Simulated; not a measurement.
Level of theory: DFT PBE, scalar-relativistic, plane waves, PAW. Settings: cutoff 420 eV, Γ-centred meshes spaced at most about 0.3 Å⁻¹, and about 0.25 Å⁻¹ or finer for metals (2π included), Gaussian smearing. No spin polarisation in the final relaxations.

These are static total energies at zero pressure.

Two relaxed structures of LuSiN2:

A.

```
CELL_PARAMETERS angstrom
0.00000 3.87450 3.87450
3.87450 0.00000 3.87450
3.87450 3.87450 0.00000
ATOMIC_POSITIONS crystal
Lu 0.75000 0.75000 0.75000
Lu 0.50000 0.50000 0.50000
Si 0.25000 0.25000 0.25000
Si 0.00000 0.00000 0.00000
N 0.62500 0.12500 0.12500
N 0.12500 0.62500 0.12500
N 0.12500 0.12500 0.62500
N 0.12500 0.12500 0.12500
```

B.

```
CELL_PARAMETERS angstrom
3.23234 0.00000 0.00000
0.00000 3.23234 0.00000
0.00000 0.00000 4.59316
ATOMIC_POSITIONS crystal
Lu 0.50000 0.50000 0.50000
Si 0.00000 0.00000 0.00000
N 0.50000 0.50000 0.00000
N 0.00000 0.00000 0.50000
```

Question: Which form is favoured at zero pressure, and by what margin per atom?

Answer: B is lower, by 254 meV/atom. A has space group Fd-3m (No. 227), 14.5 Å³/atom and no gap on its mesh; B has Lu and Si ordered on rock salt sites, space group P4/mmm (No. 123), 12.0 Å³/atom and no gap. Counting N atoms around Lu and Si (those within 1.25 times the shortest such distance or 1.15 times the sum of covalent radii; the shortest distance is added where it is long for a bond), A has Lu 12 from 3.2 Å, Si 4 and B has Lu 6, Si 6 from 2.3 Å. The denser one is the lower, and pressure would at first widen the difference. Both come from invented guesses. A third cell relaxed alike, in P-3m1, lies 212 meV/atom below the lower of the two.

In P4/mmm an odd number of electrons in the primitive cell allows no gap without spin; a larger cell or a magnetic state could open one. A magnetic state wasn't ruled out in cells without spin, among them P4/mmm. Cells relaxed within their symmetry can be saddle points.

Timing: 3 of the runs behind this (PBE cell relaxation; inputs of 4 to 8 atoms) took 25 to 39 s of wall time each, on one thread of Intel Xeon 6975P-C (Granite Rapids). Launch command: `dft run input.yaml --threads 1 --pin off --max-ram 2560MiB --backend cpu --events-out ev --progress --plain --runs-dir out`. The hosts were shared, so the times are rough. The program was a development build.
